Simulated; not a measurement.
**YbPd (CsCl type): zero-pressure volume and bulk modulus with PBEsol**

An exercise on one series of results from a longer session: the logs are not shown, and one member is left open.

Computed with an electronic-structure code (DFT PBEsol, scalar-relativistic, plane waves, PAW, unless a step's input says otherwise).

1 further run of the same task is left out (it didn't finish).

### The structure to begin with

The structure is cubic, space group Pm-3m (No. 221). The conventional cell has a = 3.447 Å, b = 3.447 Å, c = 3.447 Å, α = 90.00°, β = 90.00°, γ = 90.00°. Yb (site symmetry m-3m) has 8 Pd at 2.99 Å as nearest neighbours. Around Pd (site symmetry m-3m) lie 8 Yb at 2.99 Å.

Structure file:

```cif
data_structure
_symmetry_space_group_name_H-M 'Pm-3m'
_symmetry_Int_Tables_number 221
_cell_length_a 3.4470
_cell_length_b 3.4470
_cell_length_c 3.4470
_cell_angle_alpha 90.000
_cell_angle_beta 90.000
_cell_angle_gamma 90.000
_cell_volume 40.96
loop_
_atom_site_label
_atom_site_type_symbol
_atom_site_symmetry_multiplicity
_atom_site_Wyckoff_symbol
_atom_site_fract_x
_atom_site_fract_y
_atom_site_fract_z
_atom_site_occupancy
Yb1 Yb 1 a 0.00000 0.00000 0.00000 1
Pd1 Pd 1 b 0.50000 0.50000 0.50000 1
```

At PBE, an earlier run found 3.93 GPa for this cell of 20.478 Å³/atom (8×8×8 mesh), a metal on this mesh. The cell is compressed at this level.

Set-up of the first run:

The input, input.yaml:

```yaml
crystal:
  lattice:
    - [3.4470001228, 0.0, 0.0]
    - [0.0, 3.4470001228, 0.0]
    - [0.0, 0.0, 3.4470001228]
  atoms:
    - { symbol: Yb, position: [0.0, 0.0, 0.0] }
    - { symbol: Pd, position: [0.5, 0.5, 0.5] }
basis:
  ecutwfc: 420
  ecutrho_ratio: 4
kpoints:
  mp_grid: { grid: [8, 8, 8] }
hamiltonian:
  xc: pbesol
scf:
  occupations: { method: gaussian, width: 0.05 }
output:
  forces: true
  stress: true
  eigenvalues: true
```

The run is started by

```console
dft run input.yaml --threads 4 --pin off --max-ram 6144MiB --backend cpu --events-out ev --progress --plain --runs-dir out
```

Steps of the session up to this table: At the given cell; Stepping to 20.319 Å³/atom; Stepping to 20.173 Å³/atom; Volume × 0.98 of the new zero; Volume × 1.02 of the new zero; Volume × 0.96 of the new zero; Volume × 1.04 of the new zero.

One of the session's tables, all rows but one given; the rest of the session is left out.

It belongs to the step «Energy and pressure against volume». 

| volume (Å³/atom) | energy (meV/atom) | pressure (GPa) |
| --- | --- | --- |
| 19.366 | 8.48 | 3.61 |
| 19.769 | 1.94 | 1.70 |
| 20.173 | 0.00 | 0.00 |
| 20.576 | ? | ? |
| 20.980 | 7.79 | -2.87 |

Estimate the missing values for volume (Å³/atom) = 20.576.

Worked estimate for «energy (meV/atom)». A straight line through the neighbours (20.173, 0.00) and (20.980, 7.79) gives 0.00 + (7.79 − 0.00) × (20.576 − 20.173) / (20.980 − 20.173) = 3.89; a parabola fitted to 3 rows on both sides gives 1.95.

The run gave: energy (meV/atom): 2.11; pressure (GPa): -1.52. In «energy (meV/atom)» the line misses by +1.78 and the parabola by -0.16.

Wall time of the runs with 2 atoms in the input, where recorded: PBE single point, 0.68 s; PBEsol single point (7 runs), 0.7 to 0.74 s each. They ran on 4 threads of Arm Neoverse V2. This isn't a like-for-like benchmark. The hosts were shared, and the program was a development build.
